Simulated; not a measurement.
An ordered 8-atom cell of Sc₃AlN₄ on the wurtzite lattice (P-6m2) (it has left that coordination) at its r2SCAN geometry, run in a PAW code at 2 levels of theory. Values at 0 K without nuclear motion; spin polarisation is off, and the phase may be a hypothetical one.

The HSE06 input:
```yaml
crystal:
  lattice:
    - [3.637838997, 0.0, 0.0]
    - [-1.8189194985, 3.1504609863, 0.0]
    - [0.0, 0.0, 8.7686704948]
  atoms:
    - { symbol: Al, position: [0.3333333333, 0.6666666667, -0.03125] }
    - { symbol: Sc, position: [0.3333333333, 0.6666666667, 0.46875] }
    - { symbol: Sc, position: [0.6666666667, 0.3333333333, 0.2099310762] }
    - { symbol: Sc, position: [0.6666666667, 0.3333333333, 0.7275689238] }
    - { symbol: "N", position: [0.3333333333, 0.6666666667, 0.2064301738] }
    - { symbol: "N", position: [0.3333333333, 0.6666666667, 0.7310698262] }
    - { symbol: "N", position: [0.6666666667, 0.3333333333, 0.46875] }
    - { symbol: "N", position: [0.6666666667, 0.3333333333, 0.96875] }
kpoints:
  mp_grid: { grid: [6, 6, 2] }
  band_path:
    path:
      - [0.0, 0.0, 0.0]
      - [0.5, 0.0, 0.0]
      - [0.3333333333, 0.3333333333, 0.0]
      - [0.0, 0.0, 0.5]
      - [0.5, 0.0, 0.5]
      - [0.3333333333, 0.3333333333, 0.5]
    npoints: 1
hamiltonian:
  xc: hse06
scf:
  occupations: { method: fixed }
  n_extra_bands: 6
output:
  forces: true
  stress: true
  eigenvalues: true
```

Main results, then, where recorded, the levels near the gap in eV from the Fermi energy (columns number the bands from 0), one row a point of the path (Γ, M, K, A, L, H):
```
Crystal: 8 atoms, lattice volume = 100.497 Å³
Symmetry: 12 space group operations
Space group: P-6m2 (ITA 187)
```
```
Basis set: ecut = 420 eV, 1949 PW (Γ)
k-points: 14 of 72 (time reversal used)
SCF 1 stopped early in 5 iterations: F = -8493.598933 eV  dr2 = 1.75e-5
Exchange kernel: α = 0.2500, screened, ω = 0.2079 Å⁻¹, Wigner–Seitz truncation, v(0) = 1044.4512 eV·Å³, q-mesh 6×6×2
SCF 2 stopped early in 8 iterations: F = -8494.863075 eV  dr2 = 7.40e-6
hybrid outer 1: dexx = +5.822e-2 eV, tail = 1.11e-4 eV
SCF 3 converged in 6 iterations: F = -8494.862969 eV  dr2 = 1.54e-9
hybrid outer 2: dexx = +4.639e-6 eV, tail = 3.89e-8 eV, Δε = 5.05e-3 eV, ΔF = 4.17e-3 eV/Å
Free energy (F): -8494.862970 eV
Fermi energy:    9.313148 eV
--- Forces (eV/Å), atoms counted from 1 ---
  atom   1  Al      0.00000      0.00000      0.00000
  atom   2  Sc      0.00000      0.00000      0.00000
  atom   3  Sc      0.00000      0.00000    -0.09595
  atom   4  Sc      0.00000      0.00000      0.09595
  atom   5  N       0.00000      0.00000      0.06926
  atom   6  N       0.00000      0.00000    -0.06926
  atom   7  N       0.00000      0.00000      0.00000
  atom   8  N       0.00000      0.00000      0.00000
--- Stress (GPa, compression-positive) ---
       -0.814741       0.000000       0.000000
        0.000000      -0.814741       0.000000
        0.000000       0.000000      -1.353826
  P = ⅓ Tr σ = -0.9944 GPa (-9.944 kbar)
```
```tsv
band_23	band_24	band_25	band_26	band_27	band_28	band_29	band_30
-3.082	-3.082	-2.262	-2.262	0.000	3.482	4.362	4.362
-1.976	-1.914	-1.805	-1.757	-0.904	3.448	3.875	4.289
-2.390	-2.199	-1.802	-1.482	-0.769	2.138	2.705	3.526
-2.974	-2.344	-2.344	-1.772	-1.759	3.955	4.413	4.748
-2.047	-2.035	-1.387	-1.349	-1.315	3.877	3.965	4.035
-2.155	-2.065	-1.796	-1.489	-1.121	2.741	2.831	3.838
```

HSE06 gives an indirect gap of 2.14 eV, from Γ to K; the least direct gap is 2.91 eV at K.

Q: Another run on the same cell gave
```
Basis set: ecut = 420 eV, 1949 PW (Γ)
k-points: 14 of 72 (time reversal used)
SCF 1 stopped early in 5 iterations: F = -8493.597700 eV  dr2 = 1.75e-5
SCF 2 stopped early in 8 iterations: F = -8496.008452 eV  dr2 = 1.63e-5
hybrid outer 1: dexx = +7.666e-2 eV, tail = 1.64e-4 eV
SCF 3 converged in 8 iterations: F = -8496.008703 eV  dr2 = 4.75e-10
hybrid outer 2: dexx = +1.209e-5 eV, tail = 6.73e-8 eV, Δε = 7.53e-3 eV, ΔF = 6.90e-3 eV/Å
Free energy (F): -8496.008704 eV
Fermi energy:    8.957320 eV
--- Forces (eV/Å), atoms counted from 1 ---
  atom   1  Al      0.00000      0.00000      0.00000
  atom   2  Sc      0.00000      0.00000      0.00000
  atom   3  Sc      0.00000      0.00000    -0.09951
  atom   4  Sc      0.00000      0.00000      0.09951
  atom   5  N       0.00000      0.00000      0.07492
  atom   6  N       0.00000      0.00000    -0.07492
  atom   7  N       0.00000      0.00000      0.00000
  atom   8  N       0.00000      0.00000      0.00000
--- Stress (GPa, compression-positive) ---
       -0.858539       0.000000       0.000000
        0.000000      -0.858539       0.000000
        0.000000       0.000000      -1.359895
  P = ⅓ Tr σ = -1.0257 GPa (-10.257 kbar)
```
```tsv
band_23	band_24	band_25	band_26	band_27	band_28	band_29	band_30
-3.129	-3.129	-2.287	-2.287	0.000	4.172	5.092	5.092
-2.014	-1.951	-1.841	-1.790	-0.922	4.174	4.595	5.014
-2.442	-2.233	-1.834	-1.512	-0.783	2.840	3.413	4.243
-3.018	-2.371	-2.371	-1.796	-1.792	4.654	5.107	5.484
-2.081	-2.073	-1.414	-1.377	-1.340	4.598	4.682	4.769
-2.188	-2.098	-1.834	-1.520	-1.143	3.451	3.546	4.558
```
Which level of theory and mesh gave it?

A: It is PBE0, judged by the exchange loop and the size of the gap (a near hybrid could fit too), on 6×6×2; the blocks that differ from the first input, but for the band path:
```yaml
hamiltonian:
  xc: pbe0
```
The PBE0 gap is indirect, 2.84 eV (Γ to K), below the direct gap of 3.62 eV at K. The mean pressure at these positions is -1.0 GPa, compression counted positive. (The program warns that its thresholds are loose for a hybrid's stress.)

Totals of different functionals can't be compared.

The meshes of the hybrids are coarse, so their gaps aren't converged to the digits shown.

Wall-clock times with 8 atoms in the input: PBE band structure, 5.6 s; r2SCAN relaxation, 35 s; PBE relaxation, 40 s; HSE06 single point, 58 s; PBE0 single point, 59 s. They ran on 4 threads of Intel Xeon Platinum 8488C (Sapphire Rapids). Launch command: `dft run input.yaml --threads 4 --pin off --max-ram 6451MiB --backend cpu --events-out ev --progress --plain --runs-dir out`. The times give a sense of scale, and aren't a controlled comparison. The hosts were shared, and the program was a development build.
